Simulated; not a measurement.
# CaS: modes and screening against the lattice constant

Theory: DFT PBE, scalar-relativistic, plane waves, PAW. Settings: 420 eV plane-wave cutoff, Γ-centred 6×6×6 mesh, fixed occupations. No spin polarisation. Phonons by linear response, acoustic sum rule imposed.

The cell is fixed (symmetry leaves no force on the atoms) and stands under 2.6 GPa:
Space group F-43m (No. 216). a = 6.180 Å, b = 6.180 Å, c = 6.180 Å, α = 90.00°, β = 90.00°, γ = 90.00°
```tsv
atom	site	symmetry	x	y	z
Ca	4a	-43m	0.0000	0.0000	0.0000
S	4d	-43m	0.2500	0.2500	0.7500
```

The cell is the ideal cubic zincblende prototype; this isn't the usual structure of the compound.

How do the optical zone-centre modes (counted from the lowest optical one, degenerate ones once; i marks imaginary ones; without the LO field) and the screening change over a = 6.180 and 6.309 Å?

Answers

```tsv
a (Å)	6.180	6.309
pressure (GPa)	2.6	-0.1
gap on the mesh (eV)	3.83	3.63
ε∞	3.66	3.59
ε0	6.0	6.4
mode 1 (cm⁻¹)	279	252
```

Cost: 2 runs of about 0.78 core-minutes in all, on Intel Xeon Platinum 8375C (Ice Lake) (shared hosts).